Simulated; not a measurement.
What internal relaxation does to the elastic constants of Ga2SbP

Theory: DFT PBE, scalar-relativistic, plane waves, PAW. Plane waves to 420 eV; Γ-centred k mesh 12×12×6; Fermi-Dirac smearing of 0.15 eV. No spin polarisation.

The cell, relaxed at this level:
```xyz
4
Lattice="4.1311 0.0000 0.0000 -2.0656 3.5777 0.0000 0.0000 0.0000 6.8402" Properties=species:S:1:pos:R:3 pbc="T T T"
Ga    0.0000    0.0000    3.5873
Ga    2.0656    1.1926   -0.1515
Sb    2.0656    1.1926    2.5412
P     0.0000    0.0000    5.9797
```

The cell was built by swapping an element in a database structure (itself possibly hypothetical) and relaxing; it need not be the stable form of this composition. In a metal, frequencies and elastic constants depend on the k mesh and the smearing, soft modes and shear constants most. Spin–orbit coupling is left out, which matters for heavy elements. A semilocal functional can close a gap that the real compound has.

Clamped-ion constants (GPa, Voigt order; atoms follow the strain homogeneously):
C11 = 123.9, C12 = 26.2, C13 = 14.4, C14 = -8.6, C22 = 123.9, C23 = 14.4, C24 = 8.6, C33 = 147.1, C44 = 36.6, C55 = 36.6, C56 = -8.6, C66 = 48.9 GPa; the others vanish.

Q: What are the constants once the atoms relax in each strained cell?

A:
```
100.2  35.6  24.1  -0.5   0.0   0.0
 35.6 100.2  24.1   0.5   0.0   0.0
 24.1  24.1 126.7   0.0   0.0   0.0
 -0.5   0.5   0.0  28.7   0.0   0.0
  0.0   0.0   0.0   0.0  28.7  -0.5
  0.0   0.0   0.0   0.0  -0.5  32.3
```
The Voigt shear modulus goes from 47.1 to 34.1 GPa and the Voigt bulk modulus from 56.1 to 55.0 GPa. Relaxation subtracts ΛᵀK⁻¹Λ/V, with Λ the forces that a strain puts on the atoms and K the zone-centre force constants. At a stable cell this can only lower the diagonal constants, and it acts only for strains that share their symmetry with an optical mode; elsewhere, and where the coupling is weak, the constants hardly move.

Cost: 2 runs of about 23 core-minutes in all, on Oxide Virtual Turin-like Processor (Zen 5), Intel Xeon 6975P-C (Granite Rapids) (shared hosts).